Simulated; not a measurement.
Method: DFT PBE, scalar-relativistic, plane waves, PAW. All cells share a 420 eV cutoff and Γ-centred k meshes spaced at most about 0.3 Å⁻¹ (about 0.25 or finer for metals, 2π included). No spin polarisation.

Each guess is relaxed in cell and atoms at zero pressure, on a coarse mesh first where it starts far from rest and then on a converged one. The steps can't lower the symmetry of the start, but it can rise. Energies are static (0 K, no zero-point motion).

Two unrelaxed guesses for Hf3Br:

A.

```xyz
4
Lattice="4.4324 0.0000 0.0000 0.0000 4.4324 0.0000 0.0000 0.0000 4.4324" Properties=species:S:1:pos:R:3 pbc="T T T"
Hf    0.0000    2.2162    2.2162
Hf    2.2162    0.0000    2.2162
Hf    2.2162    2.2162    0.0000
Br    0.0000    0.0000    0.0000
```

B.

```xyz
4
Lattice="3.5792 0.0000 0.0000 0.0000 3.5792 0.0000 0.0000 0.0000 9.3587" Properties=species:S:1:pos:R:3 pbc="T T T"
Hf    1.7896    1.7896    7.1329
Hf    0.0000    0.0000    4.6793
Hf    1.7896    1.7896    2.2258
Br    0.0000    0.0000    0.0000
```

Question: Do they relax into the same structure? If not, which is lower?

Answer: No. B ends lower, by 0.45 eV/atom. A: Pm-3m at 21.8 Å³/atom → Pm-3m at 22.0 Å³/atom; B: P4/mmm at 30.0 Å³/atom → P4/mmm at 22.7 Å³/atom. Counting Hf atoms around Br (those within 1.25 times the shortest such distance or 1.15 times the sum of covalent radii), the end of A has Br 12 and the end of B has Br 8. End of A. Conventional cell: a = 4.447 Å. Around Hf lie 4 Br at 3.14 Å and 8 Hf at 3.14 Å; Br is surrounded by 12 Hf at 3.14 Å. End of B. Conventional cell: a = 3.218 Å, c = 8.761 Å. Around Hf on a site of symmetry 4mm lie 8 Hf at 3.11–3.22 Å and 4 Br at 3.20 Å; Hf on a site of symmetry 4/mmm has 12 Hf at 3.11–3.22 Å; around Br lie 8 Hf at 3.20 Å and 4 Br at 3.22 Å.

Ends held by symmetry can be saddle points. Neither end is the lowest form computed: that has space group P-6m2 (No. 187) and lies 113 meV/atom below the better end. Spin–orbit coupling, which can matter for Hf, is left out. In P4/mmm, Pm-3m an odd number of electrons in the primitive cell allows no gap without spin; a larger cell or a magnetic state could open one. A magnetic state wasn't ruled out in cells without spin, among them P4/mmm, Pm-3m. Some candidate types were left out of the draw beforehand, so a known form may be missing.
